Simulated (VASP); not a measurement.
# KI: relaxation of the cell

KI, Fm-3m (no. 225), 2 atoms in the cell. PBE0; PAW potentials I, K_sv (PBE set).

The cell is changed on purpose: volume scaled by 1.06.

What the run is for: cell; Relaxation passes: 2.

## Input

INCAR.step1:
```
ALGO     = Normal         # electronic algorithm
EDIFF    = 1E-5           # SCF threshold, eV
EFERMI   = MIDGAP       
ENCUT    = 590            # plane-wave cutoff, eV
GGA      = PE             # functional
GGA_COMPAT= False        
ISIF     = 2              # what is computed and relaxed
ISMEAR   = 0              # smearing method
KPAR     = 2            
LASPH    = True           # aspherical terms in the spheres
LCHARG   = False          # write CHGCAR
LREAL    = False          # projectors in reciprocal space
LWAVE    = True           # write WAVECAR
NELM     = 120            # most SCF steps
PREC     = Accurate       # precision mode
SIGMA    = 0.03           # smearing width, eV
```

INCAR.step2, as INCAR.step1 but for:
```
- EDIFF = 1E-5
- ISIF = 2
+ AEXX = 0.25
+ EDIFF = 1E-7
+ EDIFFG = -0.002
+ IBRION = 2
+ ISIF = 3
+ LHFCALC = True
+ NELMIN = 4
+ NSW = 80
+ PRECFOCK = Accurate
```

INCAR.step4, as INCAR.step2 but for:
```
- EDIFFG = -0.002
- IBRION = 2
- ISIF = 3
- LWAVE = True
- NELMIN = 4
- NSW = 80
+ ISIF = 2
+ LWAVE = False
```

KPOINTS:
```
Automatic mesh
0
Gamma
  4 4 4
  0 0 0
```

POSCAR.step1:
```
KI
1.0
    0.0000000000      3.6020626887      3.6020626887
    3.6020626887      0.0000000000      3.6020626887
    3.6020626887      3.6020626887      0.0000000000
I K
1 1
Direct
    0.5000000000      0.5000000000      0.5000000000
    0.0000000000      0.0000000000      0.0000000000
```

Commands (each step's output is kept before the next begins):
```
cat potpaw_PBE.64/I/POTCAR potpaw_PBE.64/K_sv/POTCAR > POTCAR
cp INCAR.step1 INCAR
cp POSCAR.step1 POSCAR
mpirun -np 2 vasp_std > vasp.out
cp INCAR.step2 INCAR
mpirun -np 2 vasp_std > vasp.out
cp CONTCAR POSCAR
mpirun -np 2 vasp_std > vasp.out
cp CONTCAR POSCAR
cp INCAR.step4 INCAR
mpirun -np 2 vasp_std > vasp.out
```

## Result

- Volume (A^3): 90.912
- Pressure left (GPa): 0.00
- Ionic steps: 5
- SCF steps in all: 68

Ionic steps (each pass sets up its plane waves anew for its first cell):

| Pass | Step | Energy (eV) | Volume (A^3/atom) | Pressure (GPa) | SCF steps |
|---|---|---|---|---|---|
| 1 | 1 | -6.91729 | 46.7362 | -0.29 | 9 |
| 1 | 2 | -6.91894 | 46.1659 | -0.17 | 15 |
| 1 | 3 | -6.91968 | 45.5411 | -0.02 | 15 |
| 1 | 4 | -6.91969 | 45.4561 | 0.00 | 11 |
| 2 | 5 | -6.91958 | 45.4561 | -0.00 | 4 |

The volume after each pass is 45.4561, 45.4561 A^3/atom.

VASP 6.6.1 took 2602 s on 2 cores (Intel Xeon 6975P-C (Granite Rapids)), a shared host.
